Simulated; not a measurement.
**RuSe: from a trial structure to a relaxed crystal**

Level of theory: DFT PBE, scalar-relativistic, plane waves, PAW. Cutoff 420 eV, Γ-centred k mesh, Gaussian smearing, no spin polarisation in the final step.

RuSe was placed on the zinc blende structure type (F-43m, No. 216), with Ru in place of Zn, Se in place of S, at a guessed volume.

```yaml
crystal:
  lattice:
    - [0.00000, 2.79494, 2.79494]
    - [2.79494, 0.00000, 2.79494]
    - [2.79494, 2.79494, 0.00000]
  atoms:
    - { symbol: Ru, position: [0.00000, 0.00000, 0.00000] }
    - { symbol: Se, position: [0.75000, 0.75000, 0.75000] }
```

Steps on the 6×6×6 mesh (2 atoms). 3 of 4 steps are shown, and the free energy counts from the last. Trial steps that were taken back and renewals of the plane-wave basis can be among the rows.

```tsv
step	ΔF (meV/atom)	V (Å³/atom)	P (GPa)
1	14.4	21.83	-4.67
2	0.0	20.78	0.62
4	0.0	20.90	-0.04
```

A final relaxation ran on a 18×18×18 mesh. The relaxed crystal, F-43m (No. 216):

```
Ru Se
1.0
     0.00000    2.75208    2.75208
     2.75208    0.00000    2.75208
     2.75208    2.75208    0.00000
Ru Se
1 1
Cartesian
  0.0000 0.0000 0.0000
  4.1281 4.1281 4.1281
```

For RuSe, the volume per atom is 20.84 Å³ and the density is 7.17 g/cm³. The energy over the elements is 0.16 eV/atom. The gap on the 18×18×18 mesh is 0 eV (a metal).

Energies over the elements count from the elements' standard structures at the same level, with no empirical corrections.

The final run used a 18×18×18 mesh on its 2-atom cell and 0.10 eV smearing. For metals, differences of a few meV/atom aren't resolved.

Symmetry constrained the relaxation, so the result can be a saddle point.

Cost: 3 runs of about 1.1 core-minutes in all, on Arm Neoverse V1 (shared hosts).